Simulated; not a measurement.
## Relaxing SbAs in the rocksalt type

First guess:

```xyz
2
Lattice="0.0000 2.6855 2.6855 2.6855 0.0000 2.6855 2.6855 2.6855 0.0000" Properties=species:S:1:pos:R:3 pbc="T T T"
Sb    0.0000    0.0000    0.0000
As    2.6855    2.6855    2.6855
```

The calculation used an electronic-structure code, DFT, PBE, PAW with the program's default frozen-core files, scalar-relativistic.

Cell and atoms relax within the symmetry of the start on a 11×11×11 k mesh with 0.05 eV Fermi–Dirac smearing.

The start is built from a prototype, known or not as a phase of this compound; the cutoff is 420 eV.

No spin–orbit coupling, which matters for the heavy atoms here.

**Question.** What is the pressure of the first guess?

**Answer.** 29.8 GPa.

**Question.** What does it relax to?

**Answer.** a = 5.848 Å, b = 5.848 Å, c = 5.848 Å, α = 90.00°, β = 90.00°, γ = 90.00° (conventional cell), 24.99 Å³ per atom:
```
CELL_PARAMETERS angstrom
0.00000 2.92381 2.92381
2.92381 0.00000 2.92381
2.92381 2.92381 0.00000
ATOMIC_POSITIONS crystal
Sb 0.00000 0.00000 0.00000
As 0.50000 0.50000 0.50000
```

**Question.** How much energy does the relaxation release?

**Answer.** 418 meV/atom.

The run behind this (2 atoms in its input) needed 18 s of wall time on one thread (processor not recorded). The program was a development build.
